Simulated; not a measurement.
Computed with DFT PBE, scalar-relativistic, plane waves, PAW. All cells share a 420 eV cutoff and Γ-centred k meshes spaced about 0.3 Å⁻¹ or finer (0.25 for metals, 2π included). No spin polarisation in the final relaxations.

All energies are static (0 K, no zero-point motion). All come from trial cells, and lower structures may exist.

Task: These unrelaxed guesses for SbAu3S3 are each relaxed within their symmetry. Order them by the energy at which they end, lowest first.
A.

```
CELL_PARAMETERS angstrom
6.09698 0.00000 0.00000
-3.04849 5.28014 0.00000
0.00000 0.00000 5.32324
ATOMIC_POSITIONS crystal
Sb 0.00000 0.00000 0.00000
S 0.50000 0.00000 0.50000
S 0.00000 0.50000 0.50000
S 0.50000 0.50000 0.50000
Au 0.50000 0.00000 0.00000
Au 0.00000 0.50000 0.00000
Au 0.50000 0.50000 0.00000
```

B.

```
CELL_PARAMETERS angstrom
6.02701 0.00000 0.00000
0.00000 6.02701 0.00000
0.00000 0.00000 5.35665
ATOMIC_POSITIONS crystal
Sb 0.00000 0.00000 0.99989
S 0.50000 0.00000 0.16258
S 0.00000 0.50000 0.16258
S 0.50000 0.50000 0.98779
Au 0.50000 0.50000 0.43586
Au 0.50000 0.00000 0.82614
Au 0.00000 0.50000 0.82614
```

C.

```
CELL_PARAMETERS angstrom
6.30796 0.00000 0.00000
0.00000 3.11245 4.15877
0.00000 -3.11245 4.15877
ATOMIC_POSITIONS crystal
Sb 0.00000 0.98410 0.98410
S 0.50000 0.81652 0.45364
S 0.50000 0.45364 0.81652
S 0.50000 0.81620 0.81620
Au 0.00000 0.41188 0.41188
Au 0.00000 0.84142 0.37735
Au 0.00000 0.37735 0.84142
```

Result: B (ends in P4mm, 0 meV/atom), C (ends in Amm2, 13 meV/atom), A (ends in P6/mmm, 240 meV/atom). Even the lowest end lies +0.16 eV/atom against the elements.

The k mesh leaves some 4 meV/atom of noise in the energy of each metallic cell. Spin–orbit coupling, which can matter for Au and Sb, is left out. With atoms moved at random, Amm2 (by 15 meV/atom) fell into a lower structure. Without a clear test, and held by symmetry: P4mm and P6/mmm. Some types were kept out of the candidates beforehand, so the set may lack a known form.

Run times: 6 of the runs behind this (PBE cell relaxation; inputs of 7 atoms) took 13 s to 7.6 min of wall time each (median 95 s), on one thread of Arm Neoverse V1. Launch command: `dft run input.yaml --threads 1 --pin off --max-ram 2560MiB --backend cpu --events-out ev --progress --plain --runs-dir out`. The hosts were shared, so the times are rough. The program was a development build.
